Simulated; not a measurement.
Method: DFT PBE, scalar-relativistic, plane waves, PAW. All cells share a 420 eV cutoff and Γ-centred k meshes spaced about 0.3 Å⁻¹ or finer (0.25 for metals, 2π included). No spin polarisation.

Temperature and zero-point effects are left out.

Two forms of Si5Mo2 were relaxed alike.

A. Space group C2/m (No. 12), monoclinic, a = 8.452 Å, b = 6.322 Å, c = 4.630 Å, β = 117.9°. Si on a site of symmetry 2/m has 4 Si at 2.47 Å and 4 Mo at 2.64 Å; Si on a site of symmetry 1 is surrounded by 4 Si at 2.38–2.48 Å, 3 Mo at 2.59–2.64 Å and 1 Si at 2.97 Å; Mo is surrounded by 8 Si at 2.59–2.64 Å.

B. Space group R-3m (No. 166), trigonal, a = 4.130 Å, c = 20.224 Å. Si on a site of symmetry 3m is surrounded by 4 Si at 2.47–2.50 Å, 4 Mo at 2.68–2.71 Å and 3 Si at 2.81 Å; Si on a second site of symmetry 3m has 4 Si at 2.40–2.47 Å and 6 Mo at 2.69–2.85 Å; around Si on a site of symmetry -3m lie 6 Si at 2.50 Å and 6 Mo at 3.09 Å; Mo has 10 Si at 2.68–2.85 Å, 1 Mo at 2.80 Å and 3 Si at 3.09 Å.

Question: Which form is favoured at zero pressure, and by what margin per atom?

Answer: A is lower, by 88 meV/atom. A has space group C2/m (No. 12), 15.6 Å³/atom and no gap on its mesh; B has space group R-3m (No. 166), 14.2 Å³/atom and no gap. Counting Si atoms around Mo (those within 1.25 times the shortest such distance or 1.15 times the sum of covalent radii, 1.27 where that leaves under three), A has Mo 8 and B has Mo 13. A and B both hold Si–Si bonds in all directions. The lower one is the more open, so pressure narrows the difference. Even the lower one lies +0.21 eV/atom against the reference forms of the elements (uncorrected), so neither is stable at this level. Both come from trial cells of a structure search, whose lowest cell (P1, 15.6 Å³/atom) lies 0.31 eV/atom below the lower of the two.

Trial moments fell under 0.15 μB along the way in C2/m and R-3m; another start might hold them. With atoms moved at random, A went lower on a coarse mesh, which no converged run confirmed. Other cells relaxed within their symmetry can be saddle points. Some structure types and database cells were kept out of the candidates from the start, so a known form may be missing.

Wall times with 7 atoms in the input, where recorded: PBE single point (2 runs), 21 to 23 s each; PBE cell relaxation (3 runs), 92 s to 4.1 min each. They ran on one thread of Arm Neoverse V2. Launch command: `dft run input.yaml --threads 1 --pin off --max-ram 2560MiB --backend cpu --events-out ev --progress --plain --runs-dir out`. The times give a sense of scale, and aren't a controlled comparison. The hosts were shared, and the program was a development build.
